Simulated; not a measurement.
# PbO2: a single-point run

Wanted: a converged single-point run for PbO2, and a check of what comes out. The structure is shown as the input types it. The cell is built on a prototype (fluorite) and needn't be the phase found in nature.

Method: density functional or hybrid calculation with the settings of its input, plane waves (as first typed).

6 further runs of the same task are left out: 2 for a known fault of the program, 4 that didn't finish.

## 1. The starting structure

The structure is cubic, space group Fm-3m (No. 225). The conventional cell has a = 5.316 Å, b = 5.316 Å, c = 5.316 Å, α = 90.00°, β = 90.00°, γ = 90.00°. Around Pb (site symmetry m-3m) lie 8 O at 2.30 Å. Around O (site symmetry -43m) lie 4 Pb at 2.30 Å.

Coordinates:

```xyz
3
Lattice="0.0000 2.6582 2.6582 2.6582 0.0000 2.6582 2.6582 2.6582 0.0000" Properties=species:S:1:pos:R:3 pbc="T T T"
Pb    0.0000    0.0000    0.0000
O     1.3291    1.3291    1.3291
O     3.9873    3.9873    3.9873
```

## 2. Running it

File input.yaml:

```yaml
crystal:
  lattice:
    - [0.0, 2.6581699692, 2.6581699692]
    - [2.6581699692, 0.0, 2.6581699692]
    - [2.6581699692, 2.6581699692, 0.0]
  atoms:
    - { symbol: Pb, position: [0.0, 0.0, 0.0] }
    - { symbol: O, position: [0.25, 0.25, 0.25] }
    - { symbol: O, position: [0.75, 0.75, 0.75] }
kpoints:
  mp_grid: { grid: [6, 6, 6] }
hamiltonian:
  xc: r2scan
scf:
  occupations: { method: gaussian, width: 4 }
  n_extra_bands: 4
output:
  forces: true
  stress: true
  eigenvalues: true
```

Run with:

```
> dft run input.yaml --threads 4 --pin off --max-ram 3686MiB --backend cpu --events-out ev --progress --plain --runs-dir out
```

Q: Will this input give a usable result? If not, why, and what should change?

The program finished normally. It gives a pressure of 30 GPa, which is large; a structure far from rest gives such values too, whatever the setting.

The suspect setting: scf.occupations.method is gaussian; scf.occupations.width is 4. The width is far wider than usual, so occupations near the Fermi level are blurred and the entropy term grows.

Run again and compare: set scf.occupations.method to fermi_dirac and scf.occupations.width to 0.02.

Time and hardware: of two timed runs behind this (inputs of 3 atoms), the shorter took 1.1 s of wall time and the longer 1.2 s, on 4 threads of Arm Neoverse V1. Of these: r2SCAN single point, 1.1 s. The hosts were shared with other jobs. The program was a development build.
